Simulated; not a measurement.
The calculation used an electronic-structure code, DFT PBE, scalar-relativistic, plane waves, PAW. All cells share a 420 eV cutoff and Γ-centred k meshes spaced at most about 0.3 Å⁻¹ (about 0.25 or finer for metals, 2π included). Spin is collinear in cells that carry moments; the others ran without spin or lost their moments.

All energies are static (0 K, no zero-point motion).

Compare these two cells of TiBrF₄, each relaxed at this level.

1. (parallel moments up to 0.5 μB) Space group P6/mmm (No. 191), hexagonal, a = 3.548 Å, c = 9.268 Å. Around Ti lie 12 F at 2.32 Å; Br is surrounded by 6 Br at 3.55 Å (long against covalent radii, as for large ions); around F lie 3 F at 2.05 Å, 1 F at 2.19 Å and 3 Ti at 2.32 Å.

2. (no moments) Space group P4/mmm (No. 123), tetragonal, a = 3.879 Å, c = 9.321 Å. Ti is surrounded by 2 F at 1.78 Å and 4 F at 1.94 Å; Br is surrounded by 4 Br at 3.88 Å and 8 F at 3.97 Å (long against covalent radii, as for large ions); F on a site of symmetry 4mm is surrounded by 1 Ti at 1.78 Å, 4 F at 2.64 Å, 1 F at 3.57 Å, 4 F at 3.88 Å and 4 Br at 3.97 Å; F on a site of symmetry mmm is surrounded by 2 Ti at 1.94 Å.

Question: Which would you expect to be lower, and how large is the difference?

Answer: Cell 2 is lower, by 1.10 eV/atom. Cell 1 has space group P6/mmm (No. 191), 16.8 Å³/atom and no gap on its mesh; cell 2 has space group P4/mmm (No. 123), 23.4 Å³/atom and no gap. Counting Br or F atoms around Ti (for each partner element, those within 1.25 times its shortest distance or 1.15 times the sum of covalent radii, where it is the nearest in units of that sum or under 1.3), cell 1 has Ti 12 and cell 2 has Ti 6. Their magnetic states differ too. Both come from invented guesses.

No dispersion correction is applied, so the spacing and binding between layers, chains or molecules are poorly described (P6/mmm, P4/mmm), and this can change margins and order among such cells. In such compounds of Ti a zero gap at this level may well be an artefact, since no Hubbard U is applied. In P4/mmm an odd number of electrons in the primitive cell allows no gap without spin; a larger cell or a magnetic state could open one. The magnetic state reached may not be the lowest. Cells relaxed within their symmetry can be saddle points. Some types were kept out of the candidates beforehand, so the set may lack a known form.
